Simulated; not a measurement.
# LaRh2 (Fd-3m): the equilibrium volume

At what volume is LaRh2 (Fd-3m) free of pressure? The start comes from a prototype table, not from a measured structure.

Program: an electronic-structure code. Level of theory: DFT PBEsol, scalar-relativistic, plane waves, PAW. These are calculated values, not measurements.

2 further runs of the same task are left out: 1 that didn't finish, 1 set aside as unsound or not needed. Runs told in other sessions of the task aren't counted.

## (1) The system as given

It takes space group Fd-3m (No. 227, cubic). The conventional cell has a = 7.603 Å, b = 7.603 Å, c = 7.603 Å, α = 90.00°, β = 90.00°, γ = 90.00°. La (site symmetry -43m) is surrounded by 12 Rh at 3.15 Å and 4 La at 3.29 Å. Around Rh (site symmetry -3m) lie 6 Rh at 2.69 Å and 6 La at 3.15 Å.

Structure file:

```
La Rh
1.0
     0.00000    3.80147    3.80147
     3.80147    0.00000    3.80147
     3.80147    3.80147    0.00000
La Rh
2 4
Direct
  0.75000 0.75000 0.75000
  0.50000 0.50000 0.50000
  0.12500 0.12500 0.12500
  0.62500 0.12500 0.12500
  0.12500 0.62500 0.12500
  0.12500 0.12500 0.62500
```

Starting moments: Rh -0.26 μB.

## (2) The first run (PBEsol, 4×4×4 mesh)

Contents of input.yaml:

```yaml
crystal:
  lattice:
    - [0.0, 3.8014698971, 3.8014698971]
    - [3.8014698971, 0.0, 3.8014698971]
    - [3.8014698971, 3.8014698971, 0.0]
  atoms:
    - { symbol: La, position: [0.75, 0.75, 0.75] }
    - { symbol: La, position: [0.5, 0.5, 0.5] }
    - { symbol: Rh, position: [0.125, 0.125, 0.125], spin: -0.26 }
    - { symbol: Rh, position: [0.625, 0.125, 0.125], spin: -0.26 }
    - { symbol: Rh, position: [0.125, 0.625, 0.125], spin: -0.26 }
    - { symbol: Rh, position: [0.125, 0.125, 0.625], spin: -0.26 }
basis:
  ecutwfc: 420
kpoints:
  mp_grid: { grid: [4, 4, 4] }
hamiltonian:
  xc: pbesol
scf:
  occupations: { method: gaussian, width: 0.1 }
  lower_state_search: "off"
output:
  forces: true
  stress: true
  eigenvalues: true
  populations: true
magnetization:
  spin_polarized: true
```

Run with:

```
$ dft run input.yaml --threads 8 --pin off --max-ram 14336MiB --backend cpu --events-out ev --progress --plain --runs-dir out
```

Further steps of the session: Full relaxation.

Q: Predict the outcome of this session. Wanted: volume; pressure; conventional cell; gap on the mesh.

As calculated:

| quantity | value |
| --- | --- |
| volume | 18.139 Å³/atom |
| pressure | -0.03 GPa |
| conventional cell | a = 7.579 Å, b = 7.579 Å, c = 7.579 Å, α = 90.00°, β = 90.00°, γ = 90.00° |
| gap on the mesh | none (metal) |

What this shows: Over the 2 runs shown the cell moved from 18.31 to 18.14 Å³/atom, a change of -0.9 %, where the pressure is zero within 0.03 GPa.

Wall-clock times with 6 atoms in the input: PBEsol single point, 2.4 s; PBEsol cell relaxation, 6.4 s. They ran on 8 threads of Arm Neoverse V2. Each time covers all that its run computed. The hosts were shared with other jobs. The program was a development build.
